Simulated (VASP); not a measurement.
**CsI in VASP 6.6.1, single-point calculation**

INCAR

```
GGA = PE
NELM = 89
NBANDS = 15
BMIX = 0.0001
ENCUT = 520
EDIFF = 1E-7
LWAVE = .FALSE.
IMIX = 1
AMIX = 1.5
LREAL = .FALSE.
PREC = Accurate
ISMEAR = -1
SIGMA = 0.02
LASPH = .TRUE.
ISIF = 2
LCHARG = .FALSE.
NSW = 0
IBRION = -1
```

KPOINTS

```
KPOINTS created by Atomic Simulation Environment
0
Gamma
6 6 6
0 0 0
```

POSCAR

```
Cs I
 1.0000000000000000
     4.6081396953655354    0.0000000000000000   -0.0000000000000000
     0.0000000000000000    4.6081396953655354   -0.0000000000000000
    -0.0000000000000000   -0.0000000000000000    4.6081396953655354
 Cs  I
   1   1
Cartesian
  0.0000000000000000  0.0000000000000000 -0.0000000000000000
  2.3040698476827677  2.3040698476827677  2.3040698476827677
```

The recommended PBE PAW datasets give the neutral cell 16 valence electrons.

Command

```
mpirun -np 1 vasp_std
```

Predict the outcome of this run.

It didn't converge.

OSZICAR

```
N       E                     dE             d eps       ncg     rms          rms(c)
DAV:   1     0.841268487171E+02    0.84127E+02   -0.60438E+03   600   0.870E+02
DAV:   2     0.146841369378E+01   -0.82658E+02   -0.75390E+02   867   0.141E+02
DAV:   3    -0.549094656996E+01   -0.69594E+01   -0.69385E+01   810   0.449E+01
DAV:   4    -0.558164659827E+01   -0.90700E-01   -0.90692E-01   763   0.628E+00
DAV:   5    -0.558241852066E+01   -0.77192E-03   -0.77191E-03   826   0.556E-01    0.158E+00
DAV:   6    -0.610552607994E+01   -0.52311E+00   -0.31239E+00   719   0.869E+00    0.293E+00
DAV:   7    -0.807528045268E+01   -0.19698E+01   -0.11234E+01   740   0.204E+01    0.648E+00
DAV:   8    -0.150823705018E+02   -0.70071E+01   -0.40054E+01   677   0.361E+01    0.197E+01
DAV:   9    -0.779637615515E+02   -0.62881E+02   -0.30542E+02  1069   0.805E+01    0.430E+01
DAV:  10    -0.107179989260E+04   -0.99384E+03   -0.95029E+03   895   0.367E+02    0.758E+01
...
DAV:  81    -0.446794860297E+04    0.43035E+03   -0.33474E+04  1200   0.398E+02    0.139E+03
DAV:  82    -0.491128128476E+04   -0.44333E+03   -0.40818E+04  1200   0.737E+02    0.140E+03
DAV:  83    -0.448946259192E+04    0.42182E+03   -0.33614E+04  1200   0.399E+02    0.136E+03
DAV:  84    -0.491398493742E+04   -0.42452E+03   -0.40963E+04  1200   0.740E+02    0.134E+03
DAV:  85    -0.446963767443E+04    0.44435E+03   -0.33218E+04  1200   0.398E+02    0.133E+03
DAV:  86    -0.490710033261E+04   -0.43746E+03   -0.40879E+04  1200   0.732E+02    0.132E+03
DAV:  87    -0.447980023982E+04    0.42730E+03   -0.33685E+04  1200   0.400E+02    0.136E+03
DAV:  88    -0.491339978708E+04   -0.43360E+03   -0.40764E+04  1200   0.734E+02    0.138E+03
DAV:  89    -0.447602110052E+04    0.43738E+03   -0.33439E+04  1200   0.395E+02
   1 F= -.44760211E+04 E0= -.44760207E+04  d E =-.770145E-03
```

Standard output (part)

```
POSCAR found type information on POSCAR CsI
 POSCAR found :  2 types and       2 ions
 LDA part: xc-table for (Slater+PW92), standard interpolation
 POSCAR, INCAR and KPOINTS ok, starting setup
 WAVECAR not read
 entering main loop
|     The electronic self-consistency was not achieved in the given           |
|     number of steps (NELM). The forces and other quantities evaluated       |
|     might not be reliable so examine the results carefully. If you find     |
|     spurious results, we suggest increasing NELM, if you were close to      |
|     convergence or switching to a different ALGO or adjusting the           |
|     density mixing parameters otherwise.                                    |
```

The fault: mixing far too strong.

Timing: the VASP run behind this (2 atoms in its input) lasted 3 min of wall time on one MPI rank of Intel Xeon Platinum 8488C. The host was shared with other jobs, which can slow a run.
